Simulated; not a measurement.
**Cd(S,Se): orderings on the zincblende lattice**

Small ordered supercells, each relaxed with r2SCAN in a PAW code; x is the share of Se. They stand for particular orderings, not for the random alloy. All cells are non-magnetic, without nuclear motion, and some may be hypothetical.

Cd₂SeS (R3m, 4 atoms):
```
S Se Cd
1.0
     2.12259    1.22548    6.94238
    -2.12259    1.22548    6.94238
     0.00000   -2.45095    6.94238
S Se Cd
1 1 2
Direct
  0.99932 0.99932 0.99932
  0.50086 0.50086 0.50086
  0.62838 0.62838 0.62838
  0.12144 0.12144 0.12144
```

Cd₂SeS (P-4m2, 4 atoms):
```
S Cd Se
1.0
     4.24775    0.00000    0.00000
     0.00000    4.24775    0.00000
     0.00000    0.00000    6.00107
S Cd Se
1 2 1
Direct
  0.00000 0.00000 0.00000
  0.00000 0.50000 0.76197
  0.50000 0.00000 0.23803
  0.50000 0.50000 0.50000
```

d is direct, i indirect.

| cell | x | volume (Å³/atom) | gap, PBE (eV) | gap, r2SCAN (eV) | gap, PBE+SOC (eV) |
| --- | --- | --- | --- | --- | --- |
| CdS (zincblende) | 0 | 25.39 | 1.10 d (Γ) | 1.54 d (Γ) | 1.08 d (Γ) |
| Cd₂SeS (R3m, 4 atoms) | 0.500 | 27.09 | 0.68 d (Γ) | 1.14 d (Γ) | 0.58 d (Γ) |
| Cd₂SeS (P-4m2, 4 atoms) | 0.500 | 27.07 | 0.77 d (Γ) | 1.23 d (Γ) | 0.69 d (Γ) |
| CdSe (zincblende) | 1 | 28.87 | 0.56 d (Γ) | 1.04 d (Γ) | 0.44 d (Γ) |

Against the straight line between the end members the volume departs by -0.2 % (Cd₂SeS (R3m, 4 atoms)), -0.2 % (Cd₂SeS (P-4m2, 4 atoms)).

Only the levels marked +SOC include spin-orbit coupling.

Run times: 20 timed runs behind this (inputs of 2 to 4 atoms) took 1.7 s to 2.2 min of wall time each (median 12 s), on 2 threads of various Arm Neoverse processors. Of these: PBE band structure (4 runs), 1.7 to 39 s each; r2SCAN single point (4 runs), 3 to 62 s each; PBE relaxation (4 runs), 5.6 to 41 s each; r2SCAN relaxation (4 runs), 6.2 to 98 s each. Each time covers all that its run computed. The hosts were shared, and the program was a development build.
